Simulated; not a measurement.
**SrB$_{6}$, a known structure type with other elements, at an estimated volume**

```yaml
crystal:
  lattice:
    - [3.67411, 0.00000, 0.00000]
    - [1.83706, -4.25248, 0.00000]
    - [0.00000, 0.00000, -9.81377]
  atoms:
    - { symbol: Sr, position: [0.27449, 0.45102, 0.75000] }
    - { symbol: Sr, position: [0.72551, 0.54898, 0.25000] }
    - { symbol: B, position: [0.24696, 0.50608, 0.46261] }
    - { symbol: B, position: [0.75304, 0.49392, 0.96261] }
    - { symbol: B, position: [0.75304, 0.49392, 0.53739] }
    - { symbol: B, position: [0.24696, 0.50608, 0.03739] }
    - { symbol: B, position: [0.55896, 0.88208, 0.64682] }
    - { symbol: B, position: [0.44104, 0.11792, 0.14682] }
    - { symbol: B, position: [0.44104, 0.11792, 0.35318] }
    - { symbol: B, position: [0.55896, 0.88208, 0.85318] }
    - { symbol: B, position: [0.02354, 0.95292, 0.40181] }
    - { symbol: B, position: [0.97646, 0.04708, 0.90181] }
    - { symbol: B, position: [0.97646, 0.04708, 0.59819] }
    - { symbol: B, position: [0.02354, 0.95292, 0.09819] }
```

Level: PBE, no spin polarisation; 420 eV; 8×8×3 Γ-centred mesh; fermi-dirac occupations (width 0.1 eV); the program, fixed geometry.

Which element gives electrons and which takes them?

Bader charges in e: Sr +1.28, B -0.27 to -0.18. In the mean Sr gives up most and B takes most.

Metal or insulator?

It is a metal, with about 7.7 states/eV a cell as the mean within 0.25 eV of the Fermi level, mostly B p (91 %).

Is it stable against the elements?

0.83 eV an atom against the elements' usual phases (free molecules for gases, crystals otherwise, with no correction for O₂ or N₂), so at this geometry it isn't bound against them. Relaxing would lower it.

Is the cell too large or too small?

The pressure is -13.9 GPa (compression positive), so with the atoms held at these fractions the cell would first shrink; the forces are large, so a full relaxation may end otherwise. The principal stresses -37.0, -6.0, 1.2 GPa differ, so its shape would change too.

Which atom feels the largest force, and which way?

The largest is on B3 (and as large on other atoms): 1.09 eV/Å, components (0.00, -0.76, 0.78). It makes 101° with the line to a nearest neighbour, B9 at 1.97 Å.

Origin: a known structure type with other elements, at an estimated volume, so it need not be a known compound.

Run time: the run behind this (14 atoms in its input) needed 3.8 min on one thread (processor not recorded). The program was a development build.
